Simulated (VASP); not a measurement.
A run of VASP 6.6.1 is set up as follows.

The input INCAR:

```
SYSTEM = IrCl3
  PREC = Accurate
  ENCUT = 520
  EDIFF = 1E-6
  ISMEAR = 0
  SIGMA = 0.1
  LREAL = .FALSE.
  LASPH = .TRUE.
  NELM = 100
  ALGO = Normal
  ISIF = 2
  LWAVE = .FALSE.
  LCHARG = .TRUE.
  GGA = PE
  LELF = .TRUE.
  LVHAR = .TRUE.
  NBANDS = 40
```

File KPOINTS:

```
Automatic mesh
0
G
  3 3 3
  0 0 0
```

The input POSCAR:

```
IrCl3
1.0
    5.9947260000      0.0000000000      0.0000000000
    2.9973630000     -5.2239760000      0.0000000000
    1.9341940000      0.0000000000     -5.7143160000
Cl Ir
6 2
Direct
    0.4319785243      0.6515148615      0.2215995755
    0.9088053658      0.6536890675      0.7770065569
    0.5592651917      0.3608284188      0.7677020312
    0.0779751160      0.3494175701      0.2248855331
    0.2255384415     -0.0036252081      0.7836054219
    0.7719024770     -0.0059225004      0.2268609226
    0.1656379703      0.6660181823      0.0009458700
    0.8274512337      0.3331188734      0.0013501178
```

Potentials or basis: VASP PAW PBE potentials, release 64 (Cl, Ir).

Launch:

```sh
$ cat potpaw_PBE.64/Cl/POTCAR potpaw_PBE.64/Ir/POTCAR > POTCAR
$ mpirun -np 1 vasp_std > vasp.out
```

(1) Estimate the pressure.

(2) Estimate the band gap on the k mesh.

(3) Predict the largest force.

## Answers

(1) 3.5 GPa.

(2) 1.89 eV, direct.

(3) 0.715 eV/Å.

Caveat: spin-orbit coupling is left out, which moves the levels of the heavy elements; an odd mesh through Γ misses points on the zone boundary, where band edges often lie.

The PBE single point behind this (8 atoms in its input) took 93 s of wall time on one MPI rank of Intel Xeon Platinum 8488C (Sapphire Rapids). The host was shared with other jobs.
